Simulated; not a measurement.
# How much do the gradients of Nb3NiS6 depend on the method?

Cell: an entry of the Crystallography Open Database (COD), ions relaxed with PBE at fixed cell.

```cif
data_structure
_symmetry_space_group_name_H-M 'P 1'
_symmetry_Int_Tables_number 1
_cell_length_a 5.7680
_cell_length_b 5.7680
_cell_length_c 11.8860
_cell_angle_alpha 90.000
_cell_angle_beta 90.000
_cell_angle_gamma 120.000
_cell_volume 342.47
loop_
_atom_site_label
_atom_site_type_symbol
_atom_site_fract_x
_atom_site_fract_y
_atom_site_fract_z
_atom_site_occupancy
Nb1 Nb 0.00000 0.00000 0.00000 1
Nb2 Nb 0.00000 0.00000 0.50000 1
Nb3 Nb 0.33333 0.66667 0.99765 1
Nb4 Nb 0.66667 0.33333 0.49765 1
Nb5 Nb 0.33333 0.66667 0.50235 1
Nb6 Nb 0.66667 0.33333 0.00235 1
Ni7 Ni 0.33333 0.66667 0.25000 1
Ni8 Ni 0.66667 0.33333 0.75000 1
S9 S 0.33235 0.99996 0.36796 1
S10 S 0.33239 0.33235 0.86796 1
S11 S 0.00004 0.33239 0.36796 1
S12 S 0.66765 0.00004 0.86796 1
S13 S 0.66761 0.66765 0.36796 1
S14 S 0.99996 0.66761 0.86796 1
S15 S 0.00004 0.66765 0.13204 1
S16 S 0.66765 0.66761 0.63204 1
S17 S 0.66761 0.99996 0.13204 1
S18 S 0.99996 0.33235 0.63204 1
S19 S 0.33235 0.33239 0.13204 1
S20 S 0.33239 0.00004 0.63204 1
```

Atoms are numbered from 1 in the order listed; like atoms form one site, named after its first atom.

First run. Method: Kohn–Sham DFT, PBE, plane waves and PAW, scalar-relativistic, collinear spin, 420 eV cutoff, Γ-centred 7×7×3 k-points, Fermi–Dirac smearing 0.05 eV. Start moments as typed (μB): 2 -2 -2 -2 2 2 3 -3 0 0 0 0 0 0 0 0 0 0 0 0 by atom. The program fits them to the shells of the files, so those used differ somewhat.

| site | atom | V_zz (10²¹ V/m²) | η | m (μB) |
| --- | --- | --- | --- | --- |
| Nb1 | 1 | -2.76 | 0.00 | 0.00 |
| Nb3 | 3 | -3.08 | 0.00 | 0.02 |
| Ni | 7 | 0.54 | 0.00 | 0.84 |
| S | 9 | 4.86 | 0.35 | 0.04 |

Second run. The same atoms and settings, except that the functional is r2SCAN and the cutoff is 500 eV.

Task: What does the second run give?

Result: 

```
site  atom   V_zz     η  change of V_zz  m (μB)
 Nb1     1  -2.64  0.00           +0.12    0.00
 Nb3     3  -2.83  0.00           +0.25    0.03
  Ni     7  -0.69  0.00           -1.23    1.17
   S     9   4.28  0.40           -0.58    0.04
```

The largest change of V_zz is on Ni, from 0.54 to -0.69. In per cent, |V_zz| changes by -8 to -4 on Nb, -12 on S (all sites that start above 2). V_zz changes sign on Ni (same axis). The absolute magnetisation of the cell goes from 2.7 to 3.6 μB.

The run finds no gap above 0.1 eV (a metal, or nearly one), so the gradients can move by 10 % or more with the k-mesh. Without spin–orbit coupling (the program notes it for Nb) the gradients can shift by some per cent, and by up to a factor of two, as the program warns. Semilocal functionals can leave a metal where correlation in the d or f shell opens a gap in the real compound, and that would change the values at and beside Nb and Ni. With these PAW files V_zz is typically within 2 to 3 % of all-electron values, but misses above 10 % occur on Ni. The run lost most of its start moments on Nb and Ni; a state with other moments may lie lower. The magnetic order is the one that the run reached from its start moments, not necessarily the measured one.
For the second run: The program didn't check the stability of this electronic state in full, so a lower one may lie near.

Time and hardware: of two timed runs behind this (inputs of 20 atoms), the shorter took 2 min of wall time and the longer 4.2 min, on 4 threads of Intel Xeon Platinum 8259CL (Skylake/Cascade Lake). Launch command: `dft run input.yaml --threads 4 --pin off --max-ram 8192MiB --backend cpu --events-out ev --progress --plain --runs-dir out`. The hosts were shared, and the program was a development build.
